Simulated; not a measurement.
Several occupations of a rock salt lattice at one composition, 5 Sc, 5 Ta; 10 N. Sites, in fractions of the cell 2.291 2.291 4.583; -2.291 -2.291 4.583; 6.874 -4.583 2.291 Å:

| cell | sites |
| --- | --- |
| all | N (0.05 0.25 0.40), N (0.15 0.75 0.20), N (0.25 0.25 0.00), N (0.35 0.75 0.80), N (0.45 0.25 0.60), N (0.55 0.75 0.40), N (0.65 0.25 0.20), N (0.75 0.75 0.00), N (0.85 0.25 0.80), N (0.95 0.75 0.60), Sc (0.50 0.50 0.00), Sc (0.80 0.00 0.40), Ta (0.20 0.00 0.60), Ta (0.70 0.50 0.60) |
| 1 | Sc (0.00 0.00 0.00), Sc (0.40 0.00 0.20), Sc (0.60 0.00 0.80), Ta (0.10 0.50 0.80), Ta (0.30 0.50 0.40), Ta (0.90 0.50 0.20) |
| 2 | Sc (0.10 0.50 0.80), Sc (0.30 0.50 0.40), Sc (0.60 0.00 0.80), Ta (0.00 0.00 0.00), Ta (0.40 0.00 0.20), Ta (0.90 0.50 0.20) |
| 3 | Sc (0.00 0.00 0.00), Sc (0.40 0.00 0.20), Sc (0.90 0.50 0.20), Ta (0.10 0.50 0.80), Ta (0.30 0.50 0.40), Ta (0.60 0.00 0.80) |

Each was relaxed without symmetry on coarser meshes and computed once more. Method: DFT PBE, scalar-relativistic, plane waves, PAW.

Cutoff 420 eV; k points 7×7×4 on the computed 20-atom cell (Γ-centred); Gaussian smearing, width 0.10 eV; no spin polarisation.

Warren–Cowley parameters of the first shell of the sublattice with most elements (negative: unlike neighbours preferred):
| cell | Sc-Ta |
| --- | --- |
| 1 | 0.00 |
| 2 | -0.27 |
| 3 | 0.13 |

Problem. Which occupation is lowest in energy, and by how much?

Solution. Cell 1.
```tsv
cell	E − E(lowest) (meV/atom)	V (Å³/atom)
1	0.0	10.94
2	9.2	10.90
3	15.5	10.96
```

The final mesh leaves forces up to 0.16 eV/Å and stresses up to 1.0 GPa: the relaxation ran on a coarser mesh, so the cell's shape, its bonds and its energy belong partly to that mesh.

Spin–orbit coupling is left out, which can shift energies with elements as heavy as these.

Cost: 6 runs of about 26 core-minutes in all (earlier runs that led there not counted), on Intel Xeon Platinum 8259CL (Skylake/Cascade Lake) (shared hosts).